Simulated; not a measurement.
# Gap and volume across the zincblende alloy of GaAs and InP

Calculated with an electronic-structure code (density functional theory, PAW, plane waves); no spin–orbit coupling unless a column names it. Quasirandom supercells of 64 atoms; x is the share of InP. The table shows one arrangement for each x. Volume and atoms (shape held) relaxed with PBEsol at the single k point (¼, ¼, ¼) without its symmetry partners; gaps are single points at Γ of the supercell, onto which other points of the small cell's zone fold.

A dash: not run, or no gap in that cell.

Both sublattices are mixed, each on its own; grown samples of such alloys keep short-range order that these cells lack, and the gap scatters with the arrangement.

| x | volume per atom (Å³) | r²SCAN gap (eV) | HSE06 gap (eV) |
| --- | --- | --- | --- |
| 0.375 | 23.60 | 0.94 | 1.37 |
| 0.562 | 24.10 | – | 1.27 |
| 0.688 | 24.45 | – | 1.28 |
| 0.750 | 24.62 | 1.01 | 1.41 |
| 0.812 | 24.81 | 1.01 | 1.40 |
| 0.875 | 24.99 | – | 1.44 |

Problem. Estimate the HSE06 gap and the volume of a cell at x = 0.438.

Solution. A line between the neighbours at x = 0.375 and 0.562 gives 1.34 eV. A straight line through the volumes, 22.55 + 2.78·x, gives 23.77 Å³. The run gave 1.29 eV and 23.78 Å³ per atom.

r²SCAN lies 0.41 eV under HSE06 on average here.

The volume grows almost linearly with the InP share because replacing Ga with the larger In outweighs replacing As with the smaller P, and the volume averages over all bonds. The gap doesn't follow such a simple rule. In HSE06 it is lowest in the middle of the sampled range, at 1.27 to 1.29 eV, and higher on both sides, though not smoothly. Mixing both sublattices creates In–As and Ga–P bonds that neither parent compound has. InAs has a much narrower gap than GaAs or InP, so In-rich surroundings of As probably pull the band edges together, more than Ga–P bonds push them apart. This would also explain why interpolation works better for the volume than for the gap. The step from 1.28 to 1.41 eV between neighbouring compositions probably reflects local arrangement more than composition, so the values support downward bowing but don't fix its size or the position of the minimum. Without bond counts for each cell, the role of In–As bonds remains untested.

Run times: 19 of the runs behind this (inputs of 64 atoms) took 5.4 to 93 s of wall time each (median 14 s), on one NVIDIA GB300 or H100 GPU, with 2 to 8 threads of AMD EPYC 7R13 or Arm Neoverse V2. Among them: r2SCAN single point (4 runs), 5.4 to 9.8 s each on one NVIDIA GB300 or H100 GPU, with 4 to 8 threads; HSE06 single point (7 runs), 40 to 93 s each on one NVIDIA GB300 or H100 GPU, with 2 to 8 threads. Launch command of the longest: `dft run in.yaml --threads 2 --pin off --max-ram 61750MiB --runs-dir r --events-out ev --progress --plain --backend cuda --devices 0, --max-vram 37GiB`. The times give a sense of scale, and aren't a controlled comparison. The hosts were shared with other jobs. The program was a development build.
